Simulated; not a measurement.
**Structures of Sn₃O: which is lowest?**

Plane-wave DFT with scalar-relativistic PAW potentials, cutoff 420 eV, Γ-centred meshes chosen by cell and gap, Gaussian smearing with energies taken to zero width. Every cell was relaxed (cell and atoms) in a run of its own, within the symmetry of its start. Functional: PBEsol.

Relaxed structures (starts from databases or built by putting these elements on another compound's sites):
A. R-3c, 8 atoms in the computed cell, a = 5.668 Å, c = 18.642 Å; sites (symmetry × multiplicity) Sn .2 × 18, O -3. × 6; start: built
B. P6_322, 8 atoms in the computed cell, a = 5.774 Å, c = 5.984 Å; sites (symmetry × multiplicity) Sn .2. × 6, O 3.2 × 2; start: built

**Question.** Rank them by energy. Could pressure change the order?

**Answer.**
```csv
structure,group,E − E(lowest) (meV/atom),V (Å³/atom),gap on mesh (eV)
A,R-3c,0.0,21.61,0.00
B,P6_322,3.5,21.60,0.00
```

A and B are level within the 5 meV/atom that separate runs leave open. The two lowest differ in volume by under 3 %, too little for a first-order estimate of what pressure does to that pair (other pairs aren't weighed here). Other structures may lie lower than all of these, and vibrations aren't counted.

Time and hardware: of two timed runs behind this (PBEsol cell relaxation; inputs of 8 atoms), the shorter needed 1.9 min of wall time and the longer 2 min, on 2 threads of Intel Xeon 6975P-C (Granite Rapids) or Intel Xeon Platinum 8488C (Sapphire Rapids). The hosts were shared with other jobs. The program was a development build.
